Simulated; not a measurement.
Method: DFT PBE, scalar-relativistic, plane waves, PAW. All cells share a 420 eV cutoff and Γ-centred k meshes spaced at most about 0.3 Å⁻¹ (about 0.25 or finer for metals, 2π included). No spin polarisation.

Each guess is relaxed in cell and atoms at zero pressure, on a coarse mesh first where it starts far from rest and then on a converged one. The steps can't lower the symmetry of the start, but it can rise. Energies are static (0 K, no zero-point motion).

Two unrelaxed guesses for Hf₂Sc₃N:

A.

```
CELL_PARAMETERS angstrom
4.29402 0.00000 0.00000
0.00000 4.29402 0.00000
0.00000 0.00000 6.00696
ATOMIC_POSITIONS crystal
Hf 0.00000 0.00000 0.90399
Hf 0.50000 0.50000 0.47454
Sc 0.50000 0.00000 0.09445
Sc 0.00000 0.50000 0.09445
Sc 0.00000 0.00000 0.30560
N 0.00000 0.00000 0.56777
```

B.

```
CELL_PARAMETERS angstrom
5.31349 0.00000 0.00000
-2.65675 4.60162 0.00000
0.00000 0.00000 4.54150
ATOMIC_POSITIONS crystal
Hf 0.66667 0.33333 0.32500
Hf 0.33333 0.66667 0.67500
Sc 0.50000 0.00000 0.00000
Sc 0.00000 0.50000 0.00000
Sc 0.50000 0.50000 0.00000
N 0.00000 0.00000 0.50000
```

Question: Do they relax into the same structure? If not, which is lower?

Answer: No. A ends lower, by 1.04 eV/atom. A: P4mm at 18.5 Å³/atom → P4mm at 26.9 Å³/atom; B: P-3m1 at 18.5 Å³/atom → P6/mmm at 23.7 Å³/atom. Counting Hf or Sc atoms around N (for each partner element, those within 1.25 times its shortest distance or 1.15 times the sum of covalent radii, where it is the nearest in units of that sum or under 1.3; the shortest distance is added where it exceeds 1.18 times the sum of covalent radii), the end of A has N 2 and the end of B has N 6 from 3.2 Å. End of A. Conventional cell: a = 4.335 Å, c = 8.582 Å. Around Hf on its first site lie 1 N at 1.88 Å, 4 Sc at 3.36 Å and 1 Sc at 3.84 Å; Sc on a site of symmetry 2mm is surrounded by 6 Sc at 3.07 Å, 2 Hf at 3.16 Å and 2 Hf at 3.36 Å; N has 1 Hf at 1.88 Å, 1 Sc at 1.96 Å and 4 Hf at 3.58 Å; 2 more sites not described. End of B. Conventional cell: a = 5.548 Å, c = 5.339 Å. Hf is surrounded by 6 Sc at 3.11 Å, 3 N at 3.20 Å and 3 Hf at 3.20 Å; Sc has 4 Sc at 2.77 Å and 4 Hf at 3.11 Å; N has 6 Hf at 3.20 Å.

Ends held by symmetry can be saddle points. Even the lowest of the cells shown lies +0.46 eV/atom against the elements. Spin–orbit coupling, which can matter for Hf, is left out. Some structure types and database cells were kept out of the candidates from the start, so a known form may be missing.
